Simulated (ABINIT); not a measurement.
# TiSe (Pm-3m) in ABINIT: reference runs

Reference runs on TiSe: the cell as given and a disturbed copy.

All numbers are computed with ABINIT 10.8.3 (patched build); they aren't measurements. Logs are shortened: lines on timing, memory, paths and dates and some standing lists are left out, and cuts for length are marked. The log counts tension as positive stress, the text compression.

### Step 1. Starting point

It takes space group Pm-3m (No. 221, cubic). The conventional cell has a = 3.204 Å, b = 3.204 Å, c = 3.204 Å, α = 90.00°, β = 90.00°, γ = 90.00°. Ti (site symmetry m-3m) has 8 Se at 2.77 Å as nearest neighbours. Se (site symmetry m-3m) is surrounded by 8 Ti at 2.77 Å.

The cell was built by a generator and needn't be a form met in nature.

### Step 2. Single point, PBE

Input file run.abi:

```
# Pseudopotentials
pp_dirpath "./"
pseudos "Ti.GGA_PBE-JTH.xml, Se.GGA_PBE-JTH.xml"

# Structure
acell 3*1.0
rprim
     6.0539077156     0.0000000000     0.0000000000
     0.0000000000     6.0539077156     0.0000000000
     0.0000000000     0.0000000000     6.0539077156
ntypat 2
znucl 22 34
natom 2
typat 1 2
xred
     0.0000000000     0.0000000000     0.0000000000
     0.5000000000     0.5000000000     0.5000000000

# Plane-wave basis
ecut 408.170794 eV
pawecutdg 30.0
pawxcdev 0

# k points
kptopt 1
ngkpt 8 8 8
nshiftk 1
shiftk 0.0 0.0 0.0

# Exchange and correlation
ixc 11

# Bands and occupations
nband 13
occopt 3
tsmear 0.05 eV

# SCF cycle
nstep 100
tolvrs 1.0e-9

# Output
iomode 3
prtwf 0
prtden 0
prteig 0
prtebands 0
```

Potentials or basis: JTH PAW PBE v2.0.

Run with:

```console
$ abinit run.abi > log 2>&1
```

run.abo:

```text
.Version 10.8.3 of ABINIT
 Symmetries : space group Pm -3 m (#221); Bravais cP (primitive cubic)
================================================================================
 Values of the parameters that define the memory need of the present run
     intxc =       0    ionmov =       0      iscf =      17    lmnmax =      18
     lnmax =       6     mgfft =      24  mpssoang =       3    mqgrid =    3001
     natom =       2  nloc_mem =       2    nspden =       1   nspinor =       1
    nsppol =       1      nsym =      48    n1xccc =       1    ntypat =       2
    occopt =       3   xclevel =       2
       mpw =         632          nfft =       13824          nkpt =          35
 PAW method is used; the additional fine FFT grid is defined by:
   mgfftf=        30    nfftf =     27000
================================================================================
================================================================================

--------------------------------------------------------------------------------
------------- Echo of variables that govern the present computation ------------
--------------------------------------------------------------------------------
 -outvars: echo values of preprocessed input variables --------
            acell      1.0000000000E+00  1.0000000000E+00  1.0000000000E+00 Bohr
              amu      4.78800000E+01  7.89600000E+01
             ecut      1.50000000E+01 Hartree
              ixc          11
         kptrlatt        8    0    0      0    8    0      0    0    8
          kptrlen      4.84312617E+01
            natom           2
            nband          13
            ngfft          24      24      24
          ngfftdg          30      30      30
             nkpt          35
            nstep         100
             nsym          48
           ntypat           2
           occopt           3
        pawecutdg      3.00000000E+01 Hartree
         pawxcdev           0
           prtden           0
        prtebands           0
           prteig           0
            prtwf           0
            rprim      6.0539077156E+00  0.0000000000E+00  0.0000000000E+00
                       0.0000000000E+00  6.0539077156E+00  0.0000000000E+00
                       0.0000000000E+00  0.0000000000E+00  6.0539077156E+00
          spgroup         221
           tolvrs      1.00000000E-09
           tsmear      1.83746611E-03 Hartree
            typat      1  2
           useylm           1
           xangst      0.0000000000E+00  0.0000000000E+00  0.0000000000E+00
                       1.6017949989E+00  1.6017949989E+00  1.6017949989E+00
            xcart      0.0000000000E+00  0.0000000000E+00  0.0000000000E+00
                       3.0269538578E+00  3.0269538578E+00  3.0269538578E+00
             xred      0.0000000000E+00  0.0000000000E+00  0.0000000000E+00
                       5.0000000000E-01  5.0000000000E-01  5.0000000000E-01
            znucl       22.00000   34.00000

================================================================================

 chkinp: Checking input parameters for consistency.

================================================================================
== DATASET  1 ==================================================================

--- !DatasetInfo
iteration_state: {dtset: 1, }
dimensions: {natom: 2, nkpt: 35, mband: 13, nsppol: 1, nspinor: 1, nspden: 1, mpw: 632, }
cutoff_energies: {ecut:  15.0, pawecutdg:  30.0, }
electrons: {nelect:   1.80000000E+01, charge:   0.00000000E+00, occopt:   3.00000000E+00, tsmear:   1.83746611E-03, }
meta: {optdriver: 0, ionmov: 0, optcell: 0, iscf: 17, paral_kgb: 0, }
...

 Exchange-correlation functional for the present dataset will be:
  GGA: Perdew-Burke-Ernzerhof functional - ixc=11
  J.P.Perdew, K.Burke, M.Ernzerhof, PRL 77, 3865 (1996)

 Real(R)+Recip(G) space primitive vectors, cartesian coordinates (Bohr,Bohr^-1):
 R(1)=  6.0539077  0.0000000  0.0000000  G(1)=  0.1651826  0.0000000  0.0000000
 R(2)=  0.0000000  6.0539077  0.0000000  G(2)=  0.0000000  0.1651826  0.0000000
 R(3)=  0.0000000  0.0000000  6.0539077  G(3)=  0.0000000  0.0000000  0.1651826
 Unit cell volume ucvol=  2.2187450E+02 bohr^3
 Angles (23,13,12)=  9.00000000E+01  9.00000000E+01  9.00000000E+01 degrees

 Coarse grid specifications (used for wave-functions):

 getcut: wavevector=  0.0000  0.0000  0.0000  ngfft=  24  24  24
         ecut(hartree)=     15.000   => boxcut(ratio)=   2.27387

 getcut : COMMENT -
  Note that boxcut > 2.2 ; recall that boxcut=Gcut(box)/Gcut(sphere) = 2
  is sufficient for exact treatment of convolution.
  Such a large boxcut is a waste : you could raise ecut
  e.g. ecut=   19.389234 Hartrees makes boxcut=2

 Fine grid specifications (used for densities):

 getcut: wavevector=  0.0000  0.0000  0.0000  ngfft=  30  30  30
[... 41 lines left out ...]
 ETOT 11  -68.290870497737    -6.705E-11 1.439E-05 1.118E-09
 ETOT 12  -68.290870497730     6.168E-12 1.956E-06 7.803E-11

 At SCF step   12       nres2   =  7.80E-11 < tolvrs=  1.00E-09 =>converged.

 Cartesian components of stress tensor (hartree/bohr^3)
  sigma(1 1)= -8.51901925E-06  sigma(3 2)=  0.00000000E+00
  sigma(2 2)= -8.51901925E-06  sigma(3 1)=  0.00000000E+00
  sigma(3 3)= -8.51901925E-06  sigma(2 1)=  0.00000000E+00

--- !ResultsGS
iteration_state: {dtset: 1, }
comment   : Summary of ground state results
lattice_vectors:
- [  6.0539077,   0.0000000,   0.0000000, ]
- [  0.0000000,   6.0539077,   0.0000000, ]
- [  0.0000000,   0.0000000,   6.0539077, ]
lattice_lengths: [   6.05391,    6.05391,    6.05391, ]
lattice_angles: [ 90.000,  90.000,  90.000, ] # degrees, (23, 13, 12)
lattice_volume:   2.2187450E+02
convergence: {deltae:  6.168E-12, res2:  7.803E-11, residm:  1.956E-06, diffor: null, }
etotal    :  -6.82908705E+01
entropy   :   0.00000000E+00
fermie    :   2.47646086E-01
cartesian_stress_tensor: # hartree/bohr^3
- [ -8.51901925E-06,   0.00000000E+00,   0.00000000E+00, ]
- [  0.00000000E+00,  -8.51901925E-06,   0.00000000E+00, ]
- [  0.00000000E+00,   0.00000000E+00,  -8.51901925E-06, ]
pressure_GPa:   2.5064E-01
xred      :
- [  0.0000E+00,   0.0000E+00,   0.0000E+00, Ti]
- [  5.0000E-01,   5.0000E-01,   5.0000E-01, Se]
cartesian_forces: # hartree/bohr
- [ -0.00000000E+00,  -0.00000000E+00,  -0.00000000E+00, ]
- [ -0.00000000E+00,  -0.00000000E+00,  -0.00000000E+00, ]
force_length_stats: {min:   0.00000000E+00, max:   0.00000000E+00, mean:   0.00000000E+00, }
...

 Integrated electronic density in atomic spheres:
 ------------------------------------------------
 Atom  Sphere_radius  Integrated_density
    1        2.30803         10.12760801
    2        2.21132          4.03087057

================================================================================

 ----iterations are completed or convergence reached----

 Mean square residual over all n,k,spin=   81.345E-10; max=  19.560E-07
 reduced coordinates (array xred) for    2 atoms
       0.000000000000      0.000000000000      0.000000000000
       0.500000000000      0.500000000000      0.500000000000
 rms dE/dt=  0.0000E+00; max dE/dt=  0.0000E+00; dE/dt below (all hartree)
    1       0.000000000000      0.000000000000      0.000000000000
    2       0.000000000000      0.000000000000      0.000000000000

 cartesian coordinates (angstrom) at end:
    1      0.00000000000000     0.00000000000000     0.00000000000000
    2      1.60179499891600     1.60179499891600     1.60179499891600

 cartesian forces (hartree/bohr) at end:
    1     -0.00000000000000    -0.00000000000000    -0.00000000000000
    2     -0.00000000000000    -0.00000000000000    -0.00000000000000
 frms,max,avg= 0.0000000E+00 0.0000000E+00   0.000E+00  0.000E+00  0.000E+00 h/b

 cartesian forces (eV/Angstrom) at end:
    1     -0.00000000000000    -0.00000000000000    -0.00000000000000
    2     -0.00000000000000    -0.00000000000000    -0.00000000000000
 frms,max,avg= 0.0000000E+00 0.0000000E+00   0.000E+00  0.000E+00  0.000E+00 e/A
 length scales=  1.000000000000  1.000000000000  1.000000000000 bohr
              =  0.529177210544  0.529177210544  0.529177210544 angstroms
 Fermi (or HOMO) energy (hartree) =   0.24765   Average Vxc (hartree)=  -0.42709
 Eigenvalues (hartree) for nkpt=  35  k points:
 kpt#   1, nband= 13, wtk=  0.00195, kpt=  0.0000  0.0000  0.0000 (reduced coord)
  -1.86092   -0.98654   -0.98654   -0.98654   -0.33694    0.18092    0.18092    0.18636
   0.18636    0.18636    0.29652    0.29652    0.29652
      occupation numbers for kpt#   1
   2.00000    2.00000    2.00000    2.00000    2.00000    2.00000    2.00000    2.00000
   2.00000    2.00000    0.00000    0.00000    0.00000
 prteigrs : prtvol=0 or 1, do not print more k-points.

--- !EnergyTerms
iteration_state     : {dtset: 1, }
comment             : Components of total free energy in Hartree
kinetic             :  1.13090077556212E+01
hartree             :  1.34789803378533E+01
xc                  : -9.61385424200968E+00
Ewald energy        : -5.17180270502759E+01
psp_core            :  4.59909996545386E+00
local_psp           : -3.95220720963929E+01
PAW spherical_terms :  3.17623878985826E+00
internal            : -6.82906265398919E+01
'-kT*entropy'       : -2.41855571189371E-04
total_energy        : -6.82908683954631E+01
total_energy_eV     : -1.85828919698240E+03
...

--- !EnergyTermsDC
iteration_state     : {dtset: 1, }
comment             : '"Double-counting" decomposition of free energy'
band_energy         : -9.26195775243447E+00
Ewald energy        : -5.17180270502759E+01
psp_core            :  4.59909996545386E+00
xc_dc               : -1.58090075925677E+01
PAW spherical_terms :  3.89926378766500E+00
internal            : -6.82906286421592E+01
'-kT*entropy'       : -2.41855571189371E-04
total_energy_dc     : -6.82908704977304E+01
total_energy_dc_eV  : -1.85828925418801E+03
...

--- !EnergyTermsWithPAWCore
iteration_state     : {dtset: 1, }
comment             : 'Components of total free energy, including PAW core contributions'
Total energy        : -3.28396456822470E+03
Total energy DC     : -3.28396457032697E+03
Total energy (eV)   : -8.93612282840785E+04
Total energy DC (eV): -8.93612283412842E+04
...

 Cartesian components of stress tensor (hartree/bohr^3)
  sigma(1 1)= -8.51901925E-06  sigma(3 2)=  0.00000000E+00
  sigma(2 2)= -8.51901925E-06  sigma(3 1)=  0.00000000E+00
  sigma(3 3)= -8.51901925E-06  sigma(2 1)=  0.00000000E+00

-Cartesian components of stress tensor (GPa)         [Pressure=  2.5064E-01 GPa]
- sigma(1 1)= -2.50638199E-01  sigma(3 2)=  0.00000000E+00
- sigma(2 2)= -2.50638199E-01  sigma(3 1)=  0.00000000E+00
- sigma(3 3)= -2.50638199E-01  sigma(2 1)=  0.00000000E+00

== END DATASET(S) ==============================================================
================================================================================

 -outvars: echo values of variables after computation  --------
            acell      1.0000000000E+00  1.0000000000E+00  1.0000000000E+00 Bohr
           etotal     -6.8290870498E+01
            fcart     -0.0000000000E+00 -0.0000000000E+00 -0.0000000000E+00
                      -0.0000000000E+00 -0.0000000000E+00 -0.0000000000E+00
            rprim      6.0539077156E+00  0.0000000000E+00  0.0000000000E+00
                       0.0000000000E+00  6.0539077156E+00  0.0000000000E+00
                       0.0000000000E+00  0.0000000000E+00  6.0539077156E+00
           strten     -8.5190192462E-06 -8.5190192462E-06 -8.5190192462E-06
                       0.0000000000E+00  0.0000000000E+00  0.0000000000E+00
           xangst      0.0000000000E+00  0.0000000000E+00  0.0000000000E+00
                       1.6017949989E+00  1.6017949989E+00  1.6017949989E+00
             xred      0.0000000000E+00  0.0000000000E+00  0.0000000000E+00
                       5.0000000000E-01  5.0000000000E-01  5.0000000000E-01
 Calculation completed.
```

It took 12 s on 1 thread of Arm Neoverse V1, shared host; peak memory 0.09 GiB.

Results:

```yaml
Free_energy: -1858.2893 eV
Pressure: 0.3 GPa
Band_gap_on_the_k_mesh: none (metal or under the smearing width)
Valence_electrons_inside_the_program's_atomic_spheres: Ti 10.13; Se 4.03
```

### Step 3. Single point, PBE (atoms moved at random, drawn with an rms of 0.05 Å)

Input file run.abi:

```
# Pseudopotentials
pp_dirpath "./"
pseudos "Ti.GGA_PBE-JTH.xml, Se.GGA_PBE-JTH.xml"

# Structure
acell 6.0539077156 6.0539077156 6.0539077156
rprim
     1.0000000000     0.0000000000     0.0000000000
     0.0000000000     1.0000000000     0.0000000000
     0.0000000000     0.0000000000     1.0000000000
ntypat 2
znucl 22 34
natom 2
typat 1 2
xred
    -0.0003860000     0.0037140000     0.0030810000
     0.5205570000     0.5218590000     0.4812210000
chkprim 0
chksymtnons 0
tolsym 1.0e-6

# Plane-wave basis
ecut 15.0
pawecutdg 30.0
pawxcdev 0

# k points
kptopt 1
ngkpt 8 8 8
nshiftk 1
shiftk 0.0 0.0 0.0

# Exchange and correlation
ixc 11

# Bands and occupations
nband 13
occopt 3
tsmear 0.05 eV

# SCF cycle
nstep 100
tolvrs 1.0e-9

# Output
iomode 3
prtwf 0
prtden 0
prteig 0
prtebands 0
enunit 1
```

Potentials or basis: JTH PAW PBE v2.0.

Run with:

```console
$ abinit run.abi > log 2>&1
```

run.abo:

```text
.Version 10.8.3 of ABINIT
 Symmetries : space group P1 (#  1); Bravais aP (primitive triclinic)
================================================================================
 Values of the parameters that define the memory need of the present run
     intxc =       0    ionmov =       0      iscf =      17    lmnmax =      18
     lnmax =       6     mgfft =      24  mpssoang =       3    mqgrid =    3001
     natom =       2  nloc_mem =       2    nspden =       1   nspinor =       1
    nsppol =       1      nsym =       1    n1xccc =       1    ntypat =       2
    occopt =       3   xclevel =       2
       mpw =         632          nfft =       13824          nkpt =         260
 PAW method is used; the additional fine FFT grid is defined by:
   mgfftf=        30    nfftf =     27000
================================================================================
================================================================================

[... 244 lines left out ...]
  sigma(1 1)= -2.52099925E-05  sigma(3 2)=  2.14580505E-05
  sigma(2 2)= -2.39691307E-05  sigma(3 1)=  2.47246724E-05
  sigma(3 3)= -2.55809929E-05  sigma(2 1)= -2.05894074E-05

-Cartesian components of stress tensor (GPa)         [Pressure=  7.3317E-01 GPa]
- sigma(1 1)= -7.41703586E-01  sigma(3 2)=  6.31317642E-01
- sigma(2 2)= -7.05196171E-01  sigma(3 1)=  7.27424977E-01
- sigma(3 3)= -7.52618795E-01  sigma(2 1)= -6.05761279E-01

== END DATASET(S) ==============================================================
================================================================================

 -outvars: echo values of variables after computation  --------
            acell      6.0539077156E+00  6.0539077156E+00  6.0539077156E+00 Bohr
           etotal     -6.8290409280E+01
            fcart      2.8649162950E-03  2.4517186441E-03 -3.0155165244E-03
                      -2.8649162950E-03 -2.4517186441E-03  3.0155165244E-03
           strten     -2.5209992464E-05 -2.3969130661E-05 -2.5580992906E-05
                       2.1458050508E-05  2.4724672410E-05 -2.0589407382E-05
           xangst     -1.2365857392E-03  1.1898133252E-02  9.8702607833E-03
                       1.6676511985E+00  1.6718222727E+00  1.5416347823E+00
             xred     -3.8600000000E-04  3.7140000000E-03  3.0810000000E-03
                       5.2055700000E-01  5.2185900000E-01  4.8122100000E-01
 Calculation completed.
```

It took 60 s on 1 thread of Arm Neoverse V1, shared host; peak memory 0.16 GiB.

Results:

```yaml
Free_energy: -1858.2767 eV
Pressure: 0.7 GPa
Largest_force: 0.248 eV/Å
Band_gap_on_the_k_mesh: none (metal or under the smearing width)
Valence_electrons_inside_the_program's_atomic_spheres: Ti 10.14; Se 4.05
```

Forces in eV/Å, atoms in the order of the input:
```
Ti   0.147  0.126 -0.155
Se  -0.147 -0.126  0.155
```

Stress tensor (GPa, compression positive):
```
 0.74  0.61 -0.73
 0.61  0.71 -0.63
-0.73 -0.63  0.75
```

Levels at points of the mesh, in eV from the Fermi level:
| k point | band 5 | band 6 | band 7 | band 8 | band 9 | band 10 | band 11 | band 12 | band 13 |
| --- | --- | --- | --- | --- | --- | --- | --- | --- | --- |
| (0.00, 0.00, 0.00) | -15.91 | -2.12 | -2.09 | -1.69 | -1.40 | -1.36 | 1.34 | 1.35 | 1.36 |
| (0.50, 0.00, 0.00) | -14.46 | -7.95 | -2.53 | -2.50 | -0.96 | 1.52 | 2.03 | 3.46 | 3.54 |
| (0.00, 0.50, 0.00) | -14.46 | -7.95 | -2.53 | -2.50 | -0.96 | 1.53 | 2.03 | 3.45 | 3.54 |
| (0.50, 0.50, 0.00) | -13.72 | -5.98 | -5.98 | -1.86 | -0.33 | 0.27 | 0.48 | 1.06 | 2.20 |
| (0.00, 0.00, 0.50) | -14.46 | -7.95 | -2.53 | -2.50 | -0.96 | 1.52 | 2.04 | 3.47 | 3.54 |
| (0.50, 0.00, 0.50) | -13.72 | -5.98 | -5.98 | -1.86 | -0.35 | 0.27 | 0.52 | 1.03 | 2.20 |
| (0.00, 0.50, 0.50) | -13.72 | -5.98 | -5.98 | -1.86 | -0.34 | 0.27 | 0.49 | 1.05 | 2.20 |
| (0.50, 0.50, 0.50) | -12.39 | -6.24 | -6.24 | -6.22 | 2.26 | 2.26 | 2.30 | 2.37 | 2.38 |
